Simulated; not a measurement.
SnGe₂Te₃: stable or not

It was reached by relaxing an invented guess, and it needn't be the stable form of this composition.

All numbers below come from DFT PBE, scalar-relativistic, plane waves, PAW. Cutoff 420 eV, Γ-centred 12×12×4 mesh (6-atom cell), Gaussian smearing of 0.02 eV, no spin polarisation.

```xyz
6
Lattice="4.3182 0.0000 0.0000 -2.1591 3.7397 0.0000 0.0000 0.0000 11.0526" Properties=species:S:1:pos:R:3 pbc="T T T"
Sn    0.0000    2.4931    3.7185
Ge    0.0000    0.0000   10.9995
Ge    2.1591    1.2466    7.4825
Te    0.0000    0.0000    5.4394
Te    2.1591    1.2466    1.4053
Te    0.0000    2.4931    8.9427
```

The zero of energy is the elements' standard structures at the same level; no fitted shifts are applied. The references include grey tin.

Task: These tests were run: energy against the elements; random kick, then relaxation without symmetry; phonons on a 2×2×1 q mesh. What do they show?

Result:

```
                                         test                         result
                  energy against the elements                 −0.147 eV/atom
random kick, then relaxation without symmetry                        returns
                    phonons on a 2×2×1 q mesh  no imaginary mode on the mesh
```

It fails none of these tests. Other phases of the system weren't compared here, so this isn't yet thermodynamic stability.

Spin–orbit coupling, which can matter for Te, is left out. The reference form of Te is held partly by dispersion forces, which this level lacks. The kick test ran on a coarse mesh. The run for the phonons used a 12×12×4 k mesh.

Wall times, where recorded: PBE single point (6 atoms), 2.9 s; PBE cell relaxation (2 runs, 6 atoms), 35 to 73 s each; PBE phonon run, 32 min. They ran on 4 threads of Arm Neoverse V2. Launch command: `dft run input.yaml --threads 4 --pin off --max-ram 8192MiB --backend cpu --events-out ev --progress --plain --runs-dir out`. Each time covers all that its run computed. The hosts were shared with other jobs. The program was a development build.
